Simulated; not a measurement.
TiO2, ZrO2, HfO2: one prototype (1T monolayer), with Ti, Zr, Hf on the same site. Each was relaxed with r2SCAN, and the gaps are read on those cells (d direct, i indirect). No spin polarisation and no zero-point or thermal terms; whether a cell exists isn't addressed.

Task: Order them by the HSE06 gap, smallest first (an overlap counts as negative).
A. HfO2
B. TiO2
C. ZrO2

Result: B (4.35 eV), C (6.12 eV), A (6.61 eV).

Task: And by the lattice length a, shortest first.
A. HfO2
B. ZrO2
C. TiO2

Result: C (2.973 Å), A (3.232 Å), B (3.266 Å).

No spin-orbit coupling is included; it can move band edges with weight on the heavy atoms by tenths of an eV.

The meshes of the hybrids are coarse, so their gaps aren't converged to the digits shown.

Timing: 10 of the runs behind this took 3.7 to 73 s of wall time each (median 17 s), on 2 threads of AMD EPYC 7R13 (Zen 3), plus one NVIDIA H100 GPU for 6 of the runs. Shared hosts; development build.
